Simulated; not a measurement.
## Ac2O3 (La2O3-type structure)

The computed numbers are results of PBE, scalar-relativistic (no spin polarisation) in a plane-wave PAW code at 600 eV, 6×6×4 k-mesh, Gaussian smearing of 0.05 eV. The datasets are the program's generated set soft_2.

```xyz
5
Lattice="4.0998 0.0000 0.0000 -2.0499 3.5506 0.0000 0.0000 0.0000 6.3824" Properties=species:S:1:pos:R:3 pbc="T T T"
Ac    0.0000    2.3670    1.5752
Ac    2.0499    1.1835    4.8072
O     0.0000    0.0000    0.0000
O     0.0000    2.3670    4.1070
O     2.0499    1.1835    2.2754
```

The compound is reported in the structure type of the start.

Cell and atoms are those of this level's equilibrium.

Elastic constants come from the stress of slightly strained cells with relaxed atoms, in GPa, Voigt order xx, yy, zz, yz, xz, xy in the Cartesian frame of the vectors above.

(1) Give the elastic tensor.

Answer:

(1) 
```
177 105  67  26   0   0
105 177  67 -26   0   0
 67  67 114   0   0   0
 26 -26   0  50   0   0
  0   0   0   0  50  26
  0   0   0   0  26  36
```

Task: Is the crystal mechanically stable, and what are its polycrystalline moduli?

Result: Stable against homogeneous strain: the smallest eigenvalue of the tensor is 15.9 GPa. Hill averages: K = 100 GPa, G = 35 GPa, E = 94 GPa, ν = 0.34.

The equation of state, an independent route, gives B0 = 96 GPa; its match is the Reuss value, 96 GPa, which holds for uniform pressure.

Run time: 110 s on 4 threads of AMD EPYC 7R43 64-Core Processor (Zen 3), with other jobs on the host, peak memory 0.82 GiB.

No spin–orbit coupling, a notable omission for heavy elements.
